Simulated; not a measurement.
Structure: Y4Sc2O9 on the sites of the B-type structure (relaxed group C2/m), at its r2SCAN minimum. Space group C2/m (No. 12), monoclinic; a = 13.755 Å, b = 3.399 Å, c = 8.354 Å, β = 99.4° in the conventional setting, 12.85 Å³ an atom. Around Y lie 7 O at 2.23–2.54 Å; around Y lie 6 O at 2.17–2.38 Å; around Sc lie 7 O at 2.09–2.78 Å; around O lie 3 Y at 2.28–2.39 Å and 2 Sc at 2.36 Å; around O lie 3 Sc at 2.09–2.13 Å and 1 Y at 2.22 Å; around O lie 1 Sc at 2.10 Å and 3 Y at 2.27–2.54 Å; around O lie 4 Y at 2.17–2.35 Å; around O lie 4 Y at 2.38 Å and 2 Sc at 2.78 Å.

```cif
data_structure
_symmetry_space_group_name_H-M 'P 1'
_symmetry_Int_Tables_number 1
_cell_length_a 7.0846
_cell_length_b 7.0846
_cell_length_c 8.3538
_cell_angle_alpha 99.122
_cell_angle_beta 99.122
_cell_angle_gamma 27.761
_cell_volume 192.68
loop_
_atom_site_label
_atom_site_type_symbol
_atom_site_fract_x
_atom_site_fract_y
_atom_site_fract_z
_atom_site_occupancy
Y1 Y 0.63510 0.63510 0.48243 1
Y2 Y 0.36490 0.36490 0.51757 1
Y3 Y 0.03445 0.03445 0.81849 1
Sc1 Sc 0.69830 0.69830 0.13696 1
Sc2 Sc 0.30170 0.30170 0.86304 1
Y4 Y 0.96555 0.96555 0.18151 1
O1 O 0.13026 0.13026 0.28010 1
O2 O 0.82078 0.82078 0.01813 1
O3 O 0.79285 0.79285 0.36204 1
O4 O 0.47191 0.47191 0.34449 1
O5 O 0.52809 0.52809 0.65551 1
O6 O 0.50000 0.50000 0.00000 1
O7 O 0.17922 0.17922 0.98187 1
O8 O 0.20715 0.20715 0.63796 1
O9 O 0.86974 0.86974 0.71990 1
```

The questions ask for values computed with an electronic-structure code on this geometry. These are computed values for a non-magnetic cell that may be hypothetical; none is a measurement.

Given (8×8×4 mesh): The PBE gap is indirect, 3.86 eV (Γ to Y₂), below the direct gap of 4.10 eV at C₂–Y₂ (0.70 of the way from C₂).

Q: Estimate the gap with PBE+SOC on 8×8×4.

A: The PBE+SOC gap is indirect, 3.86 eV (Γ to Y₂), below the direct gap of 4.09 eV at C₂–Y₂ (0.70 of the way from C₂). The gap differs by 0.00 eV from PBE's.

Q: Estimate the gap with r2SCAN on 8×8×4.

A: With r2SCAN the valence top lies at Γ and the conduction bottom at Y₂, 4.37 eV higher; the smallest vertical gap, at C₂–Y₂ (0.47 of the way from C₂), is 4.58 eV. The gap differs by +0.51 eV from PBE's.

Q: What does HSE06 give for the gap (4×4×2 mesh)?

A: With HSE06 the valence top lies at Γ and the conduction bottom at Y₂, 5.44 eV higher; the smallest vertical gap, at Y₂, is 5.73 eV. The gap differs by +1.58 eV from PBE's.

Q: Estimate the gap with PBE0 on 4×4×2.

A: PBE0 gives an indirect gap of 6.20 eV, from Γ to Y₂; the least direct gap is 6.49 eV at Y₂. The gap differs by +2.34 eV from PBE's.

Q: How strongly does the crystal screen a field with clamped ions (r2SCAN)?

A: ε∞: 4.09, 4.26 and 4.41 along x, y and z. Born charges, averaged over directions: Y +3.76 to +3.81, Sc +3.68, O -2.54 to -2.46 e. The program notes that the ground state's band table doesn't vouch for all the bands that the response reads.

Only the levels marked +SOC include spin-orbit coupling.

The meshes of the hybrids are coarse, so their gaps aren't converged to the digits shown.

Run times: 8 timed runs behind this (inputs of 15 atoms) took 29 s to 6.3 min of wall time each (median 2.2 min), on one NVIDIA H100 GPU, with 2 threads of AMD EPYC 7R13 (Zen 3). Among them: PBE band structure, 29 s; r2SCAN single point, 71 s; HSE06 single point, 2.2 min; PBE0 single point, 2.2 min; r2SCAN relaxation, 4.4 min; PBE relaxation, 6.3 min. This isn't a like-for-like benchmark. The hosts were shared, so the times are rough. The program was a development build.
